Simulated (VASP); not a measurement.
# EuS (Pm-3m) in VASP: further runs

Aim: see how the results for EuS move with the level of theory and the settings. Levels: PBE, PBEsol. Tasks: relaxation of cell and atoms.

Everything below comes from runs of VASP 6.6.1. Logs are shortened: lines on timing, memory, paths and dates and some standing lists are left out, and cuts for length are marked.

### 1 The structure

The structure is cubic, space group Pm-3m (No. 221). The conventional cell has a = 3.576 Å, b = 3.576 Å, c = 3.576 Å, α = 90.00°, β = 90.00°, γ = 90.00°. Around Eu (site symmetry m-3m) lie 8 S at 3.10 Å. S (site symmetry m-3m) is surrounded by 8 Eu at 3.10 Å.

The cell was built by a generator and needn't be a form met in nature.

### 2 Relaxation of cell and atoms, PBE, collinear spin, ferromagnetic start

Input file INCAR:

```
PREC = Accurate
ENCUT = 600
EDIFF = 1E-7
ISMEAR = 0
SIGMA = 0.05
LREAL = F
LASPH = T
NELM = 100
ALGO = Normal
ISIF = 3
LWAVE = F
LCHARG = F
ISPIN = 2
MAGMOM = 7 0
LORBIT = 11
LMAXMIX = 6
GGA = PE
IBRION = 2
NSW = 60
EDIFFG = -0.02
```

Input file KPOINTS:

```
regular mesh
0
Gamma
  8 8 8
```

Input file POSCAR:

```
EuS
1.0
    3.5759700000      0.0000000000      0.0000000000
    0.0000000000      3.5759700000      0.0000000000
    0.0000000000      0.0000000000      3.5759700000
Eu S
1 1
Direct
    0.5000000000      0.5000000000      0.5000000000
    0.0000000000      0.0000000000      0.0000000000
```

Potentials or basis: VASP PAW PBE potentials, release 64 (Eu, S).

The run is started by

```
$ cat potpaw_PBE.64/Eu/POTCAR potpaw_PBE.64/S/POTCAR > POTCAR
$ mpirun -np 1 vasp_std > vasp.out
```

OUTCAR:

```text
PREC = Accurate
   ENCUT = 600
   EDIFF = 1E-7
   ISMEAR = 0
   LREAL = F
   LASPH = T
   NELM = 100
   ISIF = 3
   ISPIN = 2
   LORBIT = 11
   GGA = PE
   IBRION = 2
   NSW = 60
   EDIFFG = -0.02

 ion  position               nearest neighbor table
   1  0.500  0.500  0.500-   2 3.10   2 3.10   2 3.10   2 3.10   2 3.10   2 3.10   2 3.10   2 3.10

   2  0.000  0.000  0.000-   1 3.10   1 3.10   1 3.10   1 3.10   1 3.10   1 3.10   1 3.10   1 3.10

  LATTYP: Found a simple cubic cell.
 ALAT       =     3.5759700000

  Lattice vectors:

 A1 = (   3.5759700000,   0.0000000000,   0.0000000000)
 A2 = (   0.0000000000,   3.5759700000,   0.0000000000)
 A3 = (   0.0000000000,   0.0000000000,   3.5759700000)

Analysis of symmetry for initial positions (statically):
=====================================================================
 Subroutine PRICEL returns:
 Original cell was already a primitive cell.

 Routine SETGRP: Setting up the symmetry group for a
 simple cubic supercell.

 Subroutine GETGRP returns: Found 48 space group operations
 (whereof 48 operations were pure point group operations)
 out of a pool of 48 trial point group operations.

The static configuration has the point symmetry O_h .

Analysis of symmetry for dynamics (positions and initial velocities):
=====================================================================
 Subroutine PRICEL returns:
 Original cell was already a primitive cell.

 Routine SETGRP: Setting up the symmetry group for a
 simple cubic supercell.

 Subroutine GETGRP returns: Found 48 space group operations
 (whereof 48 operations were pure point group operations)
 out of a pool of 48 trial point group operations.

The dynamic configuration has the point symmetry O_h .

Analysis of structural, dynamic, and magnetic symmetry:
=====================================================================
 Subroutine PRICEL returns:
 Original cell was already a primitive cell.

 Routine SETGRP: Setting up the symmetry group for a
 simple cubic supercell.

 Subroutine GETGRP returns: Found 48 space group operations
 (whereof 48 operations were pure point group operations)
 out of a pool of 48 trial point group operations.

The overall configuration has the point symmetry O_h .

 Subroutine INISYM returns: Found 48 space group operations
 (whereof 48 operations are pure point group operations),
 and found     1 'primitive' translations

----------------------------------------------------------------------------------------

                                     Primitive cell

  volume of cell :      45.7279

  direct lattice vectors                    reciprocal lattice vectors
     3.575970000  0.000000000  0.000000000     0.279644404  0.000000000  0.000000000
     0.000000000  3.575970000  0.000000000     0.000000000  0.279644404  0.000000000
     0.000000000  0.000000000  3.575970000     0.000000000  0.000000000  0.279644404

  length of vectors
     3.575970000  3.575970000  3.575970000     0.279644404  0.279644404  0.279644404

  position of ions in fractional coordinates (direct lattice)
     0.500000000  0.500000000  0.500000000
     0.000000000  0.000000000  0.000000000

  ion indices of the primitive-cell ions
   primitive index   ion index
                 1           1
                 2           2

----------------------------------------------------------------------------------------

 KPOINTS: regular mesh

Automatic generation of k-mesh.
 Grid dimensions read from file:
 generate k-points for:    8    8    8

 Generating k-lattice:

  Cartesian coordinates                     Fractional coordinates (reciprocal lattice)
     0.034955551  0.000000000  0.000000000     0.125000000  0.000000000  0.000000000
     0.000000000  0.034955551  0.000000000     0.000000000  0.125000000  0.000000000
     0.000000000  0.000000000  0.034955551     0.000000000  0.000000000  0.125000000

  Length of vectors
     0.034955551  0.034955551  0.034955551

  Shift w.r.t. Gamma in fractional coordinates (k-lattice)
     0.000000000  0.000000000  0.000000000

 Subroutine IBZKPT returns following result:
[... 39 lines left out ...]
 SYSTEM =  unknown system
   PREC   = accura    normal or accurate (medium, high low for compatibility)
   ISTART =      0    job   : 0-new  1-cont  2-samecut
   ICHARG =      2    charge: 1-file 2-atom 10-const
   ISPIN  =      2    spin polarized calculation?
   LNONCOLLINEAR =      F non collinear calculations
   LSORBIT =      F    spin-orbit coupling
   LASPH  =      T    aspherical Exc in radial PAW
   ENCUT  =  600.0 eV  44.10 Ry    6.64 a.u.   7.14  7.14  7.14*2*pi/ulx,y,z
   NELM   =    100;   NELMIN=  2; NELMDL= -5     # of ELM steps
   EDIFF  = 0.1E-06   stopping-criterion for ELM
   LREAL  =      F    real-space projection
   EDIFFG = -.2E-01   stopping-criterion for IOM
   NSW    =     60    number of steps for IOM
   IBRION =      2    ionic relax: 0-MD 1-quasi-New 2-CG
   NFREE  =      1    steps in history (QN), initial steepest desc. (CG)
   ISIF   =      3    stress and relaxation
   ISYM   =      2    0-nonsym 1-usesym 2-fastsym
   POTIM  = 0.5000    time-step for ionic-motion
   TEBEG  =    0.0;   TEEND  =   0.0 temperature during run
   PSTRESS=    0.0 pullay stress
   NELECT =      23.0000    total number of electrons
   NUPDOWN=      -1.0000    fix difference up-down
   EMIN   =  10.00;   EMAX   =-10.00  energy-range for DOS
   EFERMI =   0.00;   METHOD = LEGACY
   ISMEAR =     0;   SIGMA  =   0.05  broadening in eV -4-tet -1-fermi 0-gaus
   EFERMI_NEDOS =   21; number of points for ismear=-14 and -15
   IALGO  =     38    algorithm
   IMIX   =      4    mixing-type and parameters
     AMIX     =   0.40;   BMIX     =  1.00
     AMIX_MAG =   1.60;   BMIX_MAG =  1.00
  volume/ion in A,a.u.               =      22.86       154.29
  Fermi-wavevector in a.u.,A,eV,Ry     =   1.301938  2.460306 23.062448  1.695042
  Thomas-Fermi vector in A             =   2.433039
   LORBIT       =     11    0 simple, 1 ext, 2 COOP (PROOUT), +10 PAW based schemes
   GGA     = PE    functional components
   LHFCALC =     F    Hartree Fock is set to
   AEXX    =    0.0000 exact exchange contribution
   IVDW    =     0    specifies the selected vdW correction
   LEPSILON=     F    determine dielectric tensor
   LRPA    =     F    only Hartree local field effects (RPA)
 conjugate gradient relaxation of ions
 spin polarized calculation
 Gauss-broadening in eV      SIGMA  =   0.05
  energy-cutoff  :      600.00
  volume of cell :       45.73
 maximum number of plane-waves:      1568
 NGX is ok and might be reduce to    30
   NGX = 15   NGY = 15   NGZ = 15

--------------------------------------- Ionic step        1  -------------------------------------------

 number of electron      22.9999998 magnetization       6.9999932

 Free energy of the ion-electron system (eV)
  ---------------------------------------------------
  ext. energy  EPLUGINS =         0.00000000
  ---------------------------------------------------
  free energy    TOTEN  =       -19.23531964 eV

  energy without entropy =      -19.23392958  energy(sigma->0) =      -19.23462461

------------------------ aborting loop because EDIFF is reached ----------------------------------------

  FORCE on cell =-STRESS in cart. coord.  units (eV):
  Direction    XX          YY          ZZ          XY          YZ          ZX
  --------------------------------------------------------------------------------------
  -------------------------------------------------------------------------------------
  Total       -0.0669004     -0.0669004     -0.0669004     -0.0000000      0.0000000     -0.0000000
  in kB       -2.3439990     -2.3439990     -2.3439990     -0.0000000      0.0000000     -0.0000000
  external PRESSURE =      -2.3439990 kB  Pullay stress =       0.0000000 kB

 VOLUME and BASIS-vectors are now :
 -----------------------------------------------------------------------------
  energy-cutoff  :      600.00
  volume of cell :       45.73
      direct lattice vectors                 reciprocal lattice vectors
     3.575970000  0.000000000  0.000000000     0.279644404  0.000000000  0.000000000
     0.000000000  3.575970000  0.000000000     0.000000000  0.279644404  0.000000000
     0.000000000  0.000000000  3.575970000     0.000000000  0.000000000  0.279644404

 POSITION                                       TOTAL-FORCE (eV/Angst)
 -----------------------------------------------------------------------------------
      1.78798      1.78798      1.78798         0.000000      0.000000      0.000000
      0.00000      0.00000      0.00000         0.000000      0.000000      0.000000
 -----------------------------------------------------------------------------------
    total drift:                                0.000000      0.000000      0.000000

  FREE ENERGIE OF THE ION-ELECTRON SYSTEM (eV)
  ---------------------------------------------------
  free  energy   TOTEN  =       -19.2353196359 eV

  energy  without entropy=      -19.2339295759  energy(sigma->0) =      -19.23462461

--------------------------------------- Ionic step        2  -------------------------------------------

 number of electron      22.9999997 magnetization       6.9999815

 Free energy of the ion-electron system (eV)
  ---------------------------------------------------
  ext. energy  EPLUGINS =         0.00000000
  ---------------------------------------------------
  free energy    TOTEN  =       -19.23546676 eV

  energy without entropy =      -19.23408166  energy(sigma->0) =      -19.23477421

 E-fermi :   5.2937     XC(G=0): -10.4593

 val. band max:        5.2643773936   @ k =   0.5000   0.5000   0.1250
 cond. band min:       5.2957302693   @ k =   0.3750   0.3750   0.0000
 fundamental gap:      0.0313528757
 Fermi energy:         5.2936897310

 spin component 1

 k-point     1 :       0.0000    0.0000    0.0000
  band No.  band energies     occupation
      1     -36.3043      1.00000
      2     -14.8832      1.00000
      3     -14.8832      1.00000
      4     -14.8832      1.00000
      5      -8.3283      1.00000
      6       3.1340      1.00000
[... 517 lines left out ...]
     18       7.9533      0.00000
     19       8.9096      0.00000

 [... further k-points ...]

 spin component 2

 k-point     1 :       0.0000    0.0000    0.0000
  band No.  band energies     occupation
      1     -33.2071      1.00000
      2     -12.5905      1.00000
      3     -12.5905      1.00000
      4     -12.5905      1.00000
      5      -8.3184      1.00000
      6       3.3027      1.00000
[... 517 lines left out ...]
     18       9.9909      0.00000
     19      10.2620      0.00000

 [... further k-points ...]

------------------------ aborting loop because EDIFF is reached ----------------------------------------

  FORCE on cell =-STRESS in cart. coord.  units (eV):
  Direction    XX          YY          ZZ          XY          YZ          ZX
  --------------------------------------------------------------------------------------
  -------------------------------------------------------------------------------------
  Total        0.0099653      0.0099653      0.0099653      0.0000000      0.0000000     -0.0000000
  in kB        0.3508511      0.3508511      0.3508511      0.0000000      0.0000000     -0.0000000
  external PRESSURE =       0.3508511 kB  Pullay stress =       0.0000000 kB

 VOLUME and BASIS-vectors are now :
 -----------------------------------------------------------------------------
  energy-cutoff  :      600.00
  volume of cell :       45.51
      direct lattice vectors                 reciprocal lattice vectors
     3.570199366  0.000000000 -0.000000000     0.280096403  0.000000000 -0.000000000
    -0.000000000  3.570199366  0.000000000    -0.000000000  0.280096403  0.000000000
     0.000000000  0.000000000  3.570199366     0.000000000 -0.000000000  0.280096403

 POSITION                                       TOTAL-FORCE (eV/Angst)
 -----------------------------------------------------------------------------------
      1.78510      1.78510      1.78510        -0.000000      0.000000      0.000000
      0.00000      0.00000      0.00000         0.000000      0.000000      0.000000
 -----------------------------------------------------------------------------------
    total drift:                                0.000000      0.000000      0.000000

  FREE ENERGIE OF THE ION-ELECTRON SYSTEM (eV)
  ---------------------------------------------------
  free  energy   TOTEN  =       -19.2354667597 eV

  energy  without entropy=      -19.2340816594  energy(sigma->0) =      -19.23477421

 reached required accuracy - stopping structural energy minimisation

 total charge

# of ion       s       p       d       f       tot
--------------------------------------------------
    1        2.034   5.748   0.330   6.669  14.780
    2        1.321   2.423   0.000   0.000   3.744
--------------------------------------------------
tot          3.354   8.171   0.330   6.669  18.524

 magnetization (x)

# of ion       s       p       d       f       tot
--------------------------------------------------
    1       -0.008  -0.110   0.117   6.632   6.631
    2       -0.004  -0.066   0.000   0.000  -0.069
--------------------------------------------------
tot         -0.011  -0.176   0.117   6.632   6.562
```

Run time: 94 s. Hardware: 1 thread of Intel Xeon 6975P-C (Granite Rapids), shared host; peak memory 0.24 GiB.

Results:

```yaml
Free_energy: -19.2355 eV
Relaxed_volume: 22.75 Å³/atom
Relaxed_cell: a = 3.570 Å, b = 3.570 Å, c = 3.570 Å, α = 90.00°, β = 90.00°, γ = 90.00°
Space_group_after_relaxing_to_0.05_Å: Pm-3m (No. 221)
Energy_gained_by_relaxing: 0.1 meV/atom
Ionic_steps: 2
Pressure_after_relaxing: 0.0 GPa
Band_gap_on_the_k_mesh: none (metal or under the smearing width)
Net_moment: 7.00 μB per cell
Site_moments: Eu +6.63; S -0.07 μB
Valence_electrons_inside_the_program's_atomic_spheres: Eu 14.78; S 3.74
```

Step by step:
| step | energy change (eV) | largest force (eV/Å) | pressure (GPa) | volume (Å³) |
| --- | --- | --- | --- | --- |
| 1 | 0.0000 | 0.0000 | -0.23 | 45.73 |
| 2 | -0.0001 | 0.0000 | 0.04 | 45.51 |

Final structure:
```
Eu S
1.0
     3.57020    0.00000    0.00000
     0.00000    3.57020    0.00000
     0.00000    0.00000    3.57020
Eu S
1 1
Direct
  0.50000 0.50000 0.50000
  0.00000 0.00000 0.00000
```

Caveat: spin-orbit coupling is left out, which moves the levels of the heavy elements; a cell with one magnetic atom can't hold antiferromagnetic order, which such compounds often take; without U or exact exchange the f levels are misplaced, which can close gaps and shift moments and volumes.

### 3 Relaxation of cell and atoms, PBEsol, collinear spin, ferromagnetic start

Input file INCAR:

```
SYSTEM = EuS
ALGO = Normal ; EDIFF = 1E-7
EDIFFG = -0.01 ; ENCUT = 600
GGA = PS ; IBRION = 2
ISIF = 3 ; ISMEAR = 0
ISPIN = 2 ; LASPH = .True.
LCHARG = .False. ; LMAXMIX = 6
LORBIT = 11 ; LREAL = .False.
LWAVE = .False. ; MAGMOM = 7 0
NELM = 120 ; NSW = 40
PREC = Accurate ; SIGMA = 0.05
```

Input file KPOINTS:

```
k-points
0
Gamma
  8 8 8
  0 0 0
```

POSCAR is that of step 2.

Potentials or basis: VASP PAW PBE potentials, release 64 (Eu, S).

The run is started by

```
$ cat potpaw_PBE.64/Eu/POTCAR potpaw_PBE.64/S/POTCAR > POTCAR
$ mpirun -np 1 vasp_std > vasp.out
```

Wall time 2.9 min (1 thread of Intel Xeon 6975P-C (Granite Rapids), shared host); peak memory 0.25 GiB.

Results (log left out):

- Free energy: -19.9417 eV
- Relaxed volume: 21.31 Å³/atom
- Relaxed cell: a = 3.493 Å, b = 3.493 Å, c = 3.493 Å, α = 90.00°, β = 90.00°, γ = 90.00°
- Space group after relaxing (to 0.05 Å): Pm-3m (No. 221)
- Energy gained by relaxing: 20.0 meV/atom
- Ionic steps: 3
- Pressure after relaxing: 0.0 GPa
- Band gap on the k mesh: none (metal or under the smearing width)
- Net moment: 6.98 μB per cell
- Site moments: Eu +6.62; S -0.07 μB
- Valence electrons inside the program's atomic spheres: Eu 14.76; S 3.73

Step by step:
| step | energy change (eV) | largest force (eV/Å) | pressure (GPa) | volume (Å³) |
| --- | --- | --- | --- | --- |
| 1 | 0.0000 | 0.0000 | -3.91 | 45.73 |
| 2 | -0.0389 | 0.0000 | 0.74 | 42.14 |
| 3 | -0.0400 | 0.0000 | 0.02 | 42.62 |

Final structure:
```cif
data_structure
_symmetry_space_group_name_H-M 'P 1'
_symmetry_Int_Tables_number 1
_cell_length_a 3.4930
_cell_length_b 3.4930
_cell_length_c 3.4930
_cell_angle_alpha 90.000
_cell_angle_beta 90.000
_cell_angle_gamma 90.000
_cell_volume 42.62
loop_
_atom_site_label
_atom_site_type_symbol
_atom_site_fract_x
_atom_site_fract_y
_atom_site_fract_z
_atom_site_occupancy
Eu1 Eu 0.50000 0.50000 0.50000 1
S1 S 0.00000 0.00000 0.00000 1
```

Levels at points of the mesh, in eV from the Fermi level:
Spin up:
| k point | band 13 | band 14 | band 15 | band 16 | band 17 | band 18 |
| --- | --- | --- | --- | --- | --- | --- |
| (0.00, 0.00, 0.00) | -0.43 | -0.26 | 0.05 | 0.05 | 0.05 | 2.00 |
| (0.50, 0.00, 0.00) | -0.32 | -0.23 | -0.23 | 0.15 | 4.84 | 5.54 |
| (0.50, 0.50, 0.00) | -0.28 | -0.25 | -0.21 | 0.30 | 1.91 | 2.27 |
| (0.50, 0.50, 0.50) | -0.28 | -0.28 | -0.22 | 5.10 | 5.10 | 5.10 |
Spin down:
```csv
k point,band 4,band 5,band 6,band 7,band 8,band 9,band 10,band 11,band 12,band 13
"(0.00, 0.00, 0.00)",-17.76,-13.80,-1.92,-1.92,-1.92,-0.15,-0.15,2.83,4.20,4.20
"(0.50, 0.00, 0.00)",-17.66,-12.39,-5.86,-2.53,-2.53,1.34,3.13,4.00,4.09,4.09
"(0.50, 0.50, 0.00)",-17.57,-12.86,-3.89,-3.89,-1.63,0.31,2.60,3.11,3.11,4.08
"(0.50, 0.50, 0.50)",-18.33,-12.17,-5.30,-5.30,-5.30,4.14,4.14,4.14,4.46,4.51
```

Caveat: the PAW data sets were made with another functional, which shifts forces and pressure a little; spin-orbit coupling is left out, which moves the levels of the heavy elements; a cell with one magnetic atom can't hold antiferromagnetic order, which such compounds often take; without U or exact exchange the f levels are misplaced, which can close gaps and shift moments and volumes.
